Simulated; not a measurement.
**NbW under changes of volume**

One of the cells (19.104 Å³/atom); the others are scaled copies at fixed shape and fractional positions:

```xyz
2
Lattice="0.0000 2.6733 2.6733 2.6733 0.0000 2.6733 2.6733 2.6733 0.0000" Properties=species:S:1:pos:R:3 pbc="T T T"
Nb    0.0000    0.0000    0.0000
W     2.6733    2.6733    2.6733
```

The cell was built by a generator and needn't be a form met in nature.

- Program: an electronic-structure code
- Functional: PBE
- Potentials or basis: all-electron LAPW, scalar-relativistic
- Cutoff: 296 eV (chosen from the basis error)
- Basis error allowed: 0.0005 eV/atom
- k mesh: 9 × 9 × 9
- Occupations: fermi-dirac, width 0.05 eV
- Spin: no spin polarisation

| volume (Å³/atom) | energy over the lowest point (meV/atom) | pressure (GPa) |
| --- | --- | --- |
| 17.958 | 48.97 | 13.4 |
| 18.340 | 22.72 | 8.8 |
| 18.722 | 6.74 | 4.8 |
| 19.104 | 0.00 | 1.1 |
| 19.487 | ? | ? |
| 19.869 | 10.68 | -5.2 |
| 20.251 | 26.56 | -7.9 |

Question: What does the run at 19.487 Å³/atom give?

Answer: Energy over the lowest point 1.58 meV/atom; pressure -2.2 GPa.

Worked out: A Birch-Murnaghan fit of order 3 (a polynomial in V^(-2/3)) to the other rows has its minimum at 19.22 Å³/atom with B0 = V·E''(V) = 170 GPa and B' = 4.2. It gives 1.58 meV/atom at 19.487 Å³/atom, against the run's 1.58, and -dE/dV = -2.3 GPa, against -2.2.

Energies are extrapolated to zero smearing.

Timing: 7 timed runs behind this (PBE single point; inputs of 2 atoms) took 23 to 25 s of wall time each (median 25 s), on one thread of Arm Neoverse V1. Launch command: `dft run input.yaml --threads 1 --pin off --max-ram 3072MiB --backend cpu --events-out ev --progress --plain --runs-dir out`. The hosts were shared, so the times are rough. The program was a development build.
